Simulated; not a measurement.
Calculated 17O nuclear quadrupole resonance for KZnPO4

Cell: a COD entry whose atoms were relaxed with PBE, the cell held.

```xyz
28
Lattice="8.7305 0.0000 0.0000 0.0000 9.1651 0.0000 0.0000 0.0000 5.3539" Properties=species:S:1:pos:R:3 pbc="T T T"
K     0.0349    2.0584    0.1405
K     8.6956    7.1067    2.8174
K     4.3303    6.6409    2.8174
K     4.4002    2.5242    0.1405
Zn    2.7182    0.8233    2.7769
Zn    6.0123    8.3418    0.1000
Zn    1.6471    5.4059    0.1000
Zn    7.0834    3.7592    2.7769
P     1.8332    3.9014    2.8021
P     6.8973    5.2637    0.1252
P     2.5320    8.4839    0.1252
P     6.1985    0.6812    2.8021
O     2.4312    2.6446    2.1088
O     6.2993    6.5205    4.7857
O     1.9340    7.2272    4.7857
O     6.7965    1.9379    2.1088
O     6.2797    5.0739    1.5530
O     2.4508    4.0912    4.2300
O     6.8160    0.4913    4.2300
O     1.9145    8.6738    1.5530
O     0.3075    3.7487    2.9313
O     8.4230    5.4164    0.2544
O     4.0578    8.3312    0.2544
O     4.6727    0.8339    2.9313
O     6.5150    4.0079    4.6293
O     2.2155    5.1572    1.9523
O     6.5808    8.5905    1.9523
O     2.1497    0.5746    4.6293
```

Sites (sets of like atoms) are named by element and the number of their first atom in this list.

The numbers come from a DFT calculation (r2SCAN, plane waves and PAW, scalar-relativistic, 500 eV cutoff, Γ-centred 3×3×4 k-points, Fermi–Dirac smearing 0.02 eV).

17O: I = 5/2, Q = -25.58 mb (year-2017 value). Static lattice, zero field.

Question: Predict the zero-field 17O lines of each site.

Answer: For I = 5/2 and η = 0 the lines are 3|C_Q|/20 and twice that; η pulls their ratio below 2.

| site | atoms | V_zz (10²¹ V/m²) | C_Q (MHz) | η | line frequencies (MHz) |
| --- | --- | --- | --- | --- | --- |
| O13 | 13, 14, 15, 16 | 9.91 | -6.13 | 0.38 | 1.05, 1.79 |
| O17 | 17, 18, 19, 20 | 9.40 | -5.81 | 0.51 | 1.09, 1.67 |
| O21 | 21, 22, 23, 24 | 11.08 | -6.85 | 0.08 | 1.03, 2.05 |
| O25 | 25, 26, 27, 28 | 9.60 | -5.94 | 0.43 | 1.05, 1.72 |

At O13 and O25 V_zz points along the shorter of its two bonds, to P (within 12°) in each case. At O21 V_zz points along the line of its two bonds (within 3°).

The largest force is 0.6 eV/Å, so the atoms aren't at the calculated equilibrium and relaxing them would move these values.

The run took 3.8 min of wall time (3.8 min of CPU time) and 1.6 GiB at its peak, on 1 thread of Arm Neoverse V2 (aarch64; 32 cores open to the job, memory cap 3.0 GiB, no GPU), a shared host with a load of 0.7 a core.
